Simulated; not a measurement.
Method: DFT PBE, scalar-relativistic, plane waves, PAW. Several structures of GaBiTe2Se were relaxed, and the powder pattern of one of them was computed from 10° to 70° in 2θ (λ = 1.5406 Å; lines under 1 % are left out).

Cu Kα1 powder pattern (kinematic, no thermal factors).
| 2θ (°) | relative intensity |
| --- | --- |
| 16.12 | 50 |
| 16.59 | 87 |
| 20.55 | 26 |
| 26.23 | 9 |
| 28.39 | 25 |
| 29.23 | 100 |
| 32.57 | 38 |
| 33.55 | 34 |
| 33.79 | 32 |
| 38.82 | 9 |
| 41.20 | 19 |
| 41.81 | 38 |
| 43.74 | 8 |
| 44.32 | 64 |
| 45.08 | 15 |
| 45.27 | 7 |
| 47.02 | 5 |
| 49.74 | 3 |
| 50.03 | 3 |
| 51.31 | 5 |
| 53.48 | 9 |
| 53.98 | 36 |
| 54.37 | 1 |
| 54.80 | 8 |
| 58.37 | 5 |
| 58.74 | 7 |
| 60.15 | 6 |
| 60.61 | 13 |
| 60.88 | 3 |
| 62.10 | 3 |
| 63.16 | 6 |
| 63.31 | 5 |
| 66.95 | 5 |
| 68.22 | 4 |
| 68.25 | 4 |
| 68.69 | 17 |
| 68.94 | 4 |

Task: Which structure gives it?
A.

```
Ga Bi Te Se
1.0
     4.10950    0.00000    0.00000
     0.00000    4.10950    0.00000
     0.00000    0.00000    9.54708
Ga Bi Te Se
1 1 2 1
Direct
  0.00000 0.00000 0.50000
  0.00000 0.00000 0.00000
  0.50000 0.50000 0.35398
  0.50000 0.50000 0.64602
  0.50000 0.50000 0.00000
```

B.

```
Ga Bi Te Se
1.0
     5.33431    0.00000    0.00000
    -2.66716    4.61965    0.00000
     0.00000    0.00000    6.29966
Ga Bi Te Se
1 1 2 1
Direct
  0.00000 0.00000 0.50000
  0.33333 0.66667 0.00000
  0.33333 0.66667 0.50000
  0.00000 0.00000 0.00000
  0.66667 0.33333 0.50000
```

C.

```
Ga Bi Te Se
1.0
    -3.05314    3.05314    5.49430
     3.05314   -3.05314    5.49430
     3.05314    3.05314   -5.49430
Ga Bi Te Se
1 1 2 1
Direct
  0.75000 0.25000 0.50000
  0.00000 0.00000 0.00000
  0.99763 0.49763 0.50000
  0.50237 0.00237 0.50000
  0.25000 0.75000 0.50000
```

D.

```
Ga Bi Te Se
1.0
     4.07633    0.00000    0.00000
    -2.03816    3.53020    0.00000
     0.00000    0.00000   10.53553
Ga Bi Te Se
1 1 2 1
Cartesian
  0.0000 0.0000 6.0772
  2.0382 1.1767 10.4836
  0.0000 0.0000 1.8940
  0.0000 2.3535 8.3185
  0.0000 2.3535 4.8332
```

Result: C. Its strongest line, at 2θ = 29.23°, has d = λ/(2 sin θ) = 3.053 Å and is the (2 0 0) reflection of the conventional I-4m2 cell with a = 6.106 Å, c = 10.989 Å. The others have their strongest lines at 30.7° (A); 33.6° (B); 26.6° (D).

The cells needn't be stable.
